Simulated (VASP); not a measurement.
AlGaO3:

```xyz
10
Lattice="-2.4448 4.2344 0.0000 -4.8895 0.0000 0.0000 -2.4448 1.4115 4.4490" Properties=species:S:1:pos:R:3 pbc="T T T"
Ga   -4.8895    2.8230    4.1985
Ga   -2.4448    1.4115    2.4749
Al   -7.3343    4.2344    1.9741
Al   -4.8895    2.8230    0.2504
O    -3.9417    1.4115    1.1122
O    -3.1932    2.9381    3.3367
O    -6.5858    2.7078    1.1122
O    -4.1411    4.3496    1.1122
O    -5.6380    1.2964    3.3367
O    -5.8374    4.2344    3.3367
```

The cell comes from a database or a generator and needn't be the stable form of this composition.

* Program: VASP 6.6.1
* Task: relaxation of cell and atoms
* Functional: PBEsol
* Potentials or basis: VASP PAW PBE potentials, release 64 (Ga_d, Al, O)
* Cutoff: 600 eV
* k mesh: 6 × 6 × 6
* Occupations: gaussian, width 0.02 eV
* Spin: no spin polarisation

At the start: pressure -0.8 GPa; volume 9.21 Å³/atom.

Problem. How do energy, volume and symmetry change on relaxing?

Solution. Over 12 steps the energy falls by 23.4 meV/atom and the volume is 9.14 Å³/atom (-0.8 %); space group R32 (No. 155, to 0.05 Å).

The path:
| step | energy change (eV) | largest force (eV/Å) | pressure (GPa) | volume (Å³) |
| --- | --- | --- | --- | --- |
| 1 | 0.0000 | 1.3475 | -0.80 | 92.11 |
| 2 | -0.2266 | 0.1438 | -0.27 | 91.50 |
| 3 | -0.2279 | 0.1632 | -0.37 | 91.54 |
| 4 | -0.2324 | 0.0880 | 0.21 | 91.26 |
| 5 | -0.2327 | 0.0997 | 0.61 | 91.14 |
| 6 | -0.2335 | 0.0191 | -0.33 | 91.48 |
| 7 | -0.2337 | 0.0271 | -0.05 | 91.37 |
| 8 | -0.2337 | 0.0250 | -0.11 | 91.38 |
| 9 | -0.2339 | 0.0192 | 0.08 | 91.33 |
| 10 | -0.2339 | 0.0114 | 0.00 | 91.34 |
| 11 | -0.2339 | 0.0111 | 0.04 | 91.34 |
| 12 | -0.2339 | 0.0075 | 0.01 | 91.36 |

Final structure:
```
CELL_PARAMETERS angstrom
-2.44596 4.23653 0.00000
-4.89193 0.00000 0.00000
-2.44596 1.41218 4.40806
ATOMIC_POSITIONS crystal
Ga 0.35473 0.35473 0.93580
Ga 0.14527 0.14527 0.56420
Al 0.85319 0.85319 0.44044
Al 0.64681 0.64681 0.05956
O 0.25000 0.56629 0.25000
O 0.45649 0.04351 0.75000
O 0.56629 0.93371 0.25000
O 0.93371 0.25000 0.25000
O 0.04351 0.75000 0.75000
O 0.75000 0.45649 0.75000
```

Caveat: the PAW data sets were made with another functional, which shifts forces and pressure a little.

Timing: the PBEsol cell relaxation behind this (10 atoms in its input) took 2.9 min of wall time on 8 MPI ranks of Intel Xeon Platinum 8559C (Emerald Rapids). The command was `mpirun -np 8 vasp_std > vasp.out`. The host was shared with other jobs.
